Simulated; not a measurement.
All numbers below come from DFT PBE, scalar-relativistic, plane waves, PAW. Settings: cutoff 420 eV, Γ-centred meshes spaced at most about 0.3 Å⁻¹, and about 0.25 Å⁻¹ or finer for metals (2π included), Gaussian smearing. No spin polarisation.

All energies are static (0 K, no zero-point motion).

Two forms of Hf6F were relaxed alike.

1.

```xyz
7
Lattice="5.6205 0.0000 0.0000 -2.8102 4.8675 0.0000 0.0000 0.0000 5.1802" Properties=species:S:1:pos:R:3 pbc="T T T"
Hf    0.9665    1.6739    3.8166
Hf    1.8438    3.1935    1.3636
Hf    1.9329    0.0000    1.3636
Hf   -1.8438    3.1935    3.8166
Hf   -0.9665    1.6739    1.3636
Hf    3.6876    0.0000    3.8166
F     0.0000    0.0000    0.0000
```

2.

```xyz
7
Lattice="3.2512 0.0000 0.0000 -1.6256 2.8157 0.0000 0.0000 0.0000 15.5979" Properties=species:S:1:pos:R:3 pbc="T T T"
Hf    1.6256    0.9386   13.9977
Hf    0.0000    1.8771    1.6002
Hf    1.6256    0.9386    4.0003
Hf    0.0000    1.8771    6.5505
Hf    0.0000    1.8771   11.5976
Hf    1.6256    0.9386    9.0474
F     0.0000    0.0000    0.0000
```

Problem. Which would you expect to be lower, and how large is the difference?

Solution. Cell 1 is lower, by 82 meV/atom. Cell 1 has space group P-31m (No. 162), 20.2 Å³/atom and no gap on its mesh; cell 2 has space group P-3m1 (No. 164), 20.4 Å³/atom and no gap. Counting Hf atoms around F (those within 1.25 times the shortest such distance or 1.15 times the sum of covalent radii), cell 1 and cell 2 both have F 6. Both come from invented guesses.

Spin–orbit coupling, which can matter for Hf, is left out. A magnetic state wasn't ruled out in cells without spin, among them P-31m, P-3m1. Cells relaxed within their symmetry can be saddle points.
